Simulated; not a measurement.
## Structure relaxation of CaHBr

Computed with DFT PBE, scalar-relativistic, plane waves, PAW. Cutoff 420 eV, Γ-centred k mesh, Gaussian smearing, no spin polarisation in the final step.

CaHBr was placed on the sites of a reported CrCoGe cell (P6_3/mmc, No. 194), with Ca in place of Cr, H in place of Co, Br in place of Ge, at a guessed volume.

```yaml
crystal:
  lattice:
    - [4.73835, 0.00000, 0.00000]
    - [-2.36918, 4.10353, 0.00000]
    - [0.00000, 0.00000, 5.95768]
  atoms:
    - { symbol: Ca, position: [0.00000, 0.00000, 0.00000] }
    - { symbol: Ca, position: [0.00000, 0.00000, 0.50000] }
    - { symbol: H, position: [0.33333, 0.66667, 0.25000] }
    - { symbol: H, position: [0.66667, 0.33333, 0.75000] }
    - { symbol: Br, position: [0.33333, 0.66667, 0.75000] }
    - { symbol: Br, position: [0.66667, 0.33333, 0.25000] }
```

Steps on the 12×12×6 mesh (6 atoms). 7 of 8 steps are shown, and the free energy counts from the last. Trial steps that were taken back and renewals of the plane-wave basis can be among the rows.

```
step  ΔF (meV/atom) V (Å³/atom) P (GPa)
   1          153.8        19.31     0.70
   2           61.2        19.40     0.63
   3           12.6        19.44     0.83
   4            1.3        19.74     0.46
   5            0.9        20.00     0.00
   6            0.0        20.00     0.05
   8            0.0        20.03     0.00
```

A final relaxation ran on a 12×12×6 mesh. The relaxed crystal, P6_3/mmc (No. 194):

Space group P6_3/mmc (No. 194). a = 4.507 Å, b = 4.507 Å, c = 6.833 Å, α = 90.00°, β = 90.00°, γ = 120.00°
| atom | site | symmetry | x | y | z |
| --- | --- | --- | --- | --- | --- |
| Ca | 2a | -3m. | 0.0000 | 0.0000 | 0.0000 |
| H | 2c | -6m2 | 0.3333 | 0.6667 | 0.2500 |
| Br | 2d | -6m2 | 0.3333 | 0.6667 | 0.7500 |

```json
{
  "Volume per atom": "20.03 Å³",
  "Density": "3.34 g/cm³",
  "Energy over the elements": "-0.569 eV/atom",
  "Gap on the 12×12×6 mesh": "0.46 eV"
}
```

Energies over the elements count from the elements' standard structures at the same level (H₂ as a molecule), with no empirical corrections.

The final run used a 12×12×6 mesh on its 6-atom cell and 0.10 eV smearing.

Symmetry constrained the relaxation, so the result can be a saddle point.

Cost: 2 runs of about 1.6 core-minutes in all, on Arm Neoverse V1 (shared hosts).